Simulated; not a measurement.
**ZnCdTe2: one candidate of a structure search**

Where does this trial cell of ZnCdTe2 go when cell and atoms are let free?

Computed with an electronic-structure code (DFT PBE, scalar-relativistic, plane waves, PAW, unless a step's input says otherwise).

## 1. The starting structure

It takes space group P-4m2 (No. 115, tetragonal). Conventional cell: a = 4.240 Å, b = 4.240 Å, c = 5.996 Å, α = 90.00°, β = 90.00°, γ = 90.00°. Zn (site symmetry -4m2) has 4 Te at 2.60 Å as nearest neighbours. Cd (site symmetry -4m2) has 4 Te at 2.60 Å as nearest neighbours. Te (site symmetry 2mm) is surrounded by 2 Zn at 2.60 Å and 2 Cd at 2.60 Å.

As a file:

```
Zn Cd Te
1.0
     4.23991    0.00000    0.00000
     0.00000    4.23991    0.00000
     0.00000    0.00000    5.99614
Zn Cd Te
1 1 2
Direct
  0.00000 0.00000 0.00000
  0.50000 0.50000 0.50000
  0.50000 0.00000 0.25000
  0.00000 0.50000 0.75000
```

The start is an ordering of an alloy on its end members' structure types: elements ordered on the sites of the CdTe type, Zn/Cd on Cd (P-4m2, No. 115).

## 2. The guess as it stands, on a coarse mesh

Contents of input.yaml:

```yaml
crystal:
  lattice:
    - [4.23991181, 0.0, 0.0]
    - [0.0, 4.23991181, 0.0]
    - [0.0, 0.0, 5.99614078]
  atoms:
    - { symbol: Zn, position: [0.0, 0.0, 0.0] }
    - { symbol: Cd, position: [0.5, 0.5, 0.5] }
    - { symbol: Te, position: [0.5, 0.0, 0.25] }
    - { symbol: Te, position: [0.0, 0.5, 0.75] }
basis:
  ecutwfc: 420
kpoints:
  mp_grid: { grid: [4, 4, 4] }
hamiltonian:
  xc: pbe
scf:
  occupations: { method: gaussian, width: 0.1 }
  lower_state_search: "off"
output:
  forces: true
  stress: true
  eigenvalues: true
```

On the command line:

```
> dft run input.yaml --threads 1 --pin off --max-ram 2560MiB --backend cpu --events-out ev --progress --plain --runs-dir out
```

Output:

```text
Warning: RAYON_NUM_THREADS=1 ignored (pool sized by the plan → 1); use --threads N
Engine: dft, x86_64-unknown-linux-gnu
Pseudopotentials: kind: paw
Pseudopotential: Zn, paw, valence charge 12, recommended cutoff 420 eV (normal), Zn.paw
Pseudopotential: Cd, paw, valence charge 20, recommended cutoff 420 eV (normal), Cd.paw
Pseudopotential: Te, paw, valence charge 16, recommended cutoff 420 eV (normal), Te.paw
Functional definition: PBE
  parameter kappa = 0.804
  parameter beta = 0.06672455060314922
  exchange = pbe_x(kappa = kappa, mu = beta*pi^2/3)
  correlation = pbe_c(beta = beta)
Crystal: 4 atoms, lattice volume = 107.792 Å³
Basis set: ecut = 420 eV, 2101 PW (Γ), exchange–correlation on 60×60×90 points (8 copies of the dense FFT grid, shifted against one another)
Bands: 39, of which v1, the nominal top of the filled ones, is band 32 counted from 1 (31 counted from 0)
Symmetry: 8 space group operations
Space group: P-4m2 (ITA 115), of the structure as read, at distance tolerance 4.8e-5 Å
k-points: 18 of 64 (time reversal used)
Non-local potential: Zn, projectors of the file, l = 0: 2, l = 1: 2, l = 2: 3, l = 3: 1
Non-local potential: Cd, projectors of the file, l = 0: 3, l = 1: 2, l = 2: 2, l = 3: 1
Non-local potential: Te, projectors of the file, l = 0: 2, l = 1: 2, l = 2: 2, l = 3: 2
PAW form: soft (Blöchl's): semilocal exchange-correlation on the pseudo side does not see the compensation charge
PAW one-centre angular grid: Zn, 590 points (default); XC on 64 Gauss nodes
PAW one-centre angular grid: Cd, 590 points (default); XC on 64 Gauss nodes
PAW one-centre angular grid: Te, 590 points (default); XC on 64 Gauss nodes
Initial density: superposition of atomic densities (neutral atoms: chi_scale 0, normalization atom), corrected by the library's trained network
Initial wavefunctions: pseudopotential atomic-orbital guess
Functional: x = pbe(κ = 0.804, μ = 0.2195149727645171), c = pbe(β = 0.06672455060314922)
SCF iter   1: F=—  HF=-25534.217380 eV  |F-HF|=—  |Δ(HF+E_count)|=         —  Δρ=8.74e-4  dr2=6.15e-4  ethr=1.77e-3  ⟨swp⟩=7.9  Hψ=3059  notcnv=0
preconditioner: auto → Resta (q_TF=auto, 2.501 Å⁻¹)  ε∞=4.5  [insulator: Δε(μ)=1.446 eV  Ē_g=11.519 eV  σ=0.100 eV  W_gap=1.00  n_scr=28 (ndim 8)  ℏωp=21.5 eV  f_vac=0.108  D(μ)=0.00/eV (n_scr^D=0)  ε∞_Penn≈4.5]
SCF iter   2: F=—  HF=-25534.218104 eV  |F-HF|=—  |Δ(HF+E_count)|=   7.24e-4  Δρ=4.85e-4  dr2=3.13e-4  ethr=9.61e-7  ⟨swp⟩=3.0  Hψ=1729  notcnv=0
SCF iter   3: F=—  HF=-25534.218071 eV  |F-HF|=—  |Δ(HF+E_count)|=   3.32e-5  Δρ=2.49e-4  dr2=8.98e-5  ethr=4.89e-7  ⟨swp⟩=2.0  Hψ=854  notcnv=0
automatic band count: iteration 3 solves 38 bands in place of 39: the levels show a gap, and the empty bands left out lie too high to hold charge; the band table lists the bands solved (type scf.n_extra_bands for more)
SCF iter   4: F=—  HF=-25534.218066 eV  |F-HF|=—  |Δ(HF+E_count)|=   5.16e-6  Δρ=1.69e-4  dr2=2.50e-5  ethr=1.40e-7  ⟨swp⟩=2.0  Hψ=986  notcnv=0
SCF iter   5: F=—  HF=-25534.218058 eV  |F-HF|=—  |Δ(HF+E_count)|=   7.77e-6  Δρ=4.94e-5  dr2=3.22e-6  ethr=3.90e-8  ⟨swp⟩=2.0  Hψ=853  notcnv=0
SCF iter   6: F=—  HF=-25534.218060 eV  |F-HF|=—  |Δ(HF+E_count)|=   1.80e-6  Δρ=2.73e-5  dr2=8.69e-7  ethr=5.03e-9  ⟨swp⟩=2.1  Hψ=768  notcnv=0
SCF iter   7: F=-25534.218060 eV  HF=-25534.218060 eV  |F-HF|=1.79e-8  |Δ(HF+E_count)|=   4.99e-7  Δρ=7.06e-6  dr2=6.27e-8  ethr=1.56e-10  ⟨swp⟩=6.3  Hψ=3084  notcnv=0
SCF 1 converged in 7 iterations: F = -25534.218060 eV  dr2 = 6.27e-8
SCF converged after 7 iterations
Free energy (F): -25534.218060 eV
Harris-Foulkes:  -25534.218060 eV  (|F-HF|=1.79e-8)
Internal energy: -25534.218060 eV  (E = F + TS)
E sigma→0 (E₀):  -25534.218060 eV
Fermi energy:    10.243575 eV
--- Per-component energies (eV) ---
  E_band       = -950.707204
  E_kinetic    = 1004.951825
  E_local      = -8308.380593  (includes V_loc(G=0)·N_el)
  E_nonlocal   = 26.330692
  E_hartree    = 4254.394748
  E_xc         = -566.548349
  E_vxc        = -487.429657  (∫ρ·V_xc dr)
  E_paw        = -15234.934030  (= ΣΔE_a)
  E_vpaw       = -1694.972009  (= ΣTr[D̂ρ^β])
  E_aug_tail   = -0.000705  (compensation charges beyond the density's cutoff)
  E_ewald      = -6710.031648
  E_smearing   = -0.000000  (= −TS)
  E_closure    = 0.000000  (closes the sum)
  Σ components = -25534.218060   (vs F -25534.218060, Δ=0.00e0)
--- Forces (eV/Å), atoms counted from 1 ---
  atom   1  Zn     0.00000000    -0.00000000    -0.00000000
  atom   2  Cd     0.00000000    -0.00000000    -0.00000000
  atom   3  Te     0.00000000     0.00000000    -1.70154932
  atom   4  Te    -0.00000000     0.00000000     1.70154932
  max |Σ_I F_I| component: 2.26e-16 eV/Å
--- Stress (GPa, compression-positive) ---
       13.221647       0.000000       0.000000
        0.000000      13.221647      -0.000000
        0.000000      -0.000000      12.685621
  P = ⅓ Tr σ = 13.0430 GPa (130.430 kbar)
--- Band table (eV; the first three rows and the last of 18) ---
  k-point 0: bands = ["-93.3029", "-54.3715", "-54.3715", "-54.3700", "-27.0170", "-27.0170", "-27.0075", "-27.0060", "-26.9972", "-26.9972", "-26.9915", "-26.9910", "-26.9863", "-26.9849", "-2.9725", "-1.9629", "0.4017", "0.4017", "0.5879", "0.7481", "0.8904", "2.3439", "2.3439", "2.4142", "2.5353", "2.5828", "4.0833", "6.9172", "6.9172", "9.5070", "9.5169", "9.5169", "10.9648", "11.6381", "11.9066", "13.8490", "13.8490", "13.8596"]
  k-point 1: bands = ["-93.3029", "-54.3715", "-54.3715", "-54.3700", "-27.0169", "-27.0169", "-27.0074", "-27.0061", "-26.9973", "-26.9973", "-26.9914", "-26.9911", "-26.9861", "-26.9851", "-2.8351", "-2.1127", "0.4001", "0.4001", "0.5869", "0.7399", "0.7482", "2.3345", "2.3345", "2.3644", "2.4850", "2.5352", "4.8583", "7.1914", "7.1914", "8.1636", "8.9525", "8.9525", "11.6245", "12.1412", "12.5582", "13.1999", "14.6475", "14.6475"]
  k-point 2: bands = ["-93.3029", "-54.3715", "-54.3715", "-54.3700", "-27.0169", "-27.0169", "-27.0072", "-27.0063", "-26.9973", "-26.9973", "-26.9914", "-26.9912", "-26.9857", "-26.9855", "-2.5302", "-2.4330", "0.3984", "0.3984", "0.5677", "0.6269", "0.7483", "2.3080", "2.3252", "2.3252", "2.4641", "2.5351", "6.4025", "6.4090", "7.8299", "7.8299", "8.0816", "8.0816", "11.9939", "12.2280", "13.0958", "13.2712", "16.1351", "16.1351"]
  k-point 17: bands = ["-93.3029", "-54.3717", "-54.3717", "-54.3699", "-27.0181", "-27.0177", "-27.0045", "-27.0045", "-26.9980", "-26.9978", "-26.9895", "-26.9895", "-26.9863", "-26.9863", "-1.9535", "-1.9535", "0.5560", "0.5605", "0.7103", "1.1042", "1.1042", "2.4182", "2.4316", "2.4882", "2.6886", "2.6886", "4.1761", "4.2434", "6.2459", "6.3118", "6.3933", "6.3933", "13.8868", "14.1959", "14.1959", "14.8536", "15.3429", "15.3429"]
```

It took 9.4 s on 1 thread of Intel Xeon at 2.70GHz, shared host; peak memory 0.39 GiB.

From the probe: pressure 13.0 GPa, largest force 1.70 eV/Å, gap on this mesh 1.45 eV. A cheap, loose relaxation comes first.

(Continued in part 2 of 3.)
